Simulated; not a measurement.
La3ScN4 as one 8-atom ordering (Pm) on the wurtzite lattice was put through the program (plane waves). The geometry is the r2SCAN minimum.

The cell given to it:
```cif
data_structure
_symmetry_space_group_name_H-M 'P 1'
_symmetry_Int_Tables_number 1
_cell_length_a 5.6978
_cell_length_b 3.9720
_cell_length_c 6.9954
_cell_angle_alpha 90.000
_cell_angle_beta 89.785
_cell_angle_gamma 90.000
_cell_volume 158.32
loop_
_atom_site_label
_atom_site_type_symbol
_atom_site_fract_x
_atom_site_fract_y
_atom_site_fract_z
_atom_site_occupancy
Sc1 Sc 0.01131 0.00000 0.66159 1
La1 La 0.02254 0.50000 0.16557 1
La2 La 0.53127 0.50000 0.82601 1
La3 La 0.52376 0.00000 0.34821 1
N1 N 0.64899 0.00000 0.66934 1
N2 N 0.59528 0.50000 0.16759 1
N3 N 0.08750 0.50000 0.80248 1
N4 N 0.07934 0.00000 0.35920 1
```

Main lines of the log:
```
Functional definition: r2SCAN
Crystal: 8 atoms, lattice volume = 158.317 Å³
Basis set: ecut = 500 eV, 4043 PW (Γ)
Bands: 40, of which v1, the nominal top of the filled ones, is band 32 counted from 1 (31 counted from 0)
Symmetry: 2 space group operations
k-points: 52 of 96 (irreducible under 1 space group operation, time reversal used)
preconditioner: auto → Resta (q_TF=auto, 2.346 Å⁻¹)  ε∞=4.2  [insulator: Δε(μ)=1.778 eV  ℏωp=20.9 eV]
SCF 1 converged in 13 iterations: F = -22486.315124 eV  dr2 = 1.47e-11
SCF 1 converged in 5 iterations: F = -22486.036825 eV  dr2 = 7.91e-8
SCF converged after 13 iterations
Free energy (F): -22486.315124 eV
Fermi energy:    9.527783 eV
--- Band table (eV; the first three rows and the last of 52) ---
  k-point 0: bands = […, 8.0581, 8.1259, 8.4475, 8.8238, 8.8586, 9.0047, 11.1182, 11.5521, 12.2771, 12.6429, …]
  k-point 1: bands = […, 7.9977, 8.0162, 8.3252, 8.6754, 8.7103, 9.0238, 11.3208, 11.5843, 12.2815, 12.5728, …]
  k-point 2: bands = […, 8.0018, 8.1881, 8.2014, 8.3532, 8.6093, 9.0366, 11.4651, 11.8219, 12.1024, 12.4912, …]
  k-point 51: bands = […, 8.2153, 8.4849, 8.5171, 8.5718, 8.6250, 9.2414, 12.0733, 12.3826, 12.4665, 12.7644, …]
--- Dielectric response (ions clamped): 3 representative field directions + reference, inside a basis on a mesh of 192 k-points ---
  ε∞ (high-frequency dielectric tensor):
        6.450912     0.000000    -0.007388
        0.000000     6.737359     0.000000
       -0.007388     0.000000     6.649246
  Born effective charges Z* (e; rows j = field, columns β = displacement):
    site 0:
         2.88866    0.00000   -0.07176
         0.00000    3.04615    0.00000
        -0.13980    0.00000    2.90039
    site 1:
         3.60801    0.00000    0.09150
         0.00000    3.67134    0.00000
         0.12530    0.00000    3.71276
    site 2:
         3.61526    0.00000   -0.12319
         0.00000    3.77698    0.00000
        -0.12146    0.00000    3.68448
    site 3:
         3.58881    0.00000    0.10953
         0.00000    3.69410    0.00000
         0.16873    0.00000    3.78092
    site 4:
        -3.49996    0.00000   -0.03798
         0.00000   -3.57107    0.00000
         0.02968    0.00000   -3.52830
    site 5:
        -3.41673    0.00000    0.03266
         0.00000   -3.71327    0.00000
        -0.01629    0.00000   -3.72355
    site 6:
        -3.41605    0.00000   -0.07488
         0.00000   -3.42929    0.00000
         0.01498    0.00000   -3.28646
    site 7:
        -3.36801    0.00000    0.07411
         0.00000   -3.47495    0.00000
        -0.06113    0.00000   -3.54025
  ε∞ is read to err by 4.3e-2, Z* by 2.5e-2 e
```

Problem. Which of these blocks stood in the input: relax, gw, phonons, dielectric, magnetization (spin_orbit)?

Solution. dielectric. A response with clamped ions alone is the dielectric block.

Problem. Which k mesh was typed?

Solution. 4×6×4, Γ-centred. Other answers can fit too; this one was computed.

Problem. How were the bands filled?

Solution. Fixed occupations.

Command: `dft run input.yaml --threads 4 --pin off --max-ram 6451MiB --backend cpu --events-out ev --progress --plain --runs-dir out`. It took 110 s on 4 threads of AMD EPYC 9R45 96-Core Processor (Zen 5) (shared host), load about 0.7 per core; peak host memory 3.2 GiB.

The structure was generated, not taken from experiment, and needn't be the ground state; spin polarisation is off.

The runs are scalar-relativistic, without spin-orbit coupling.
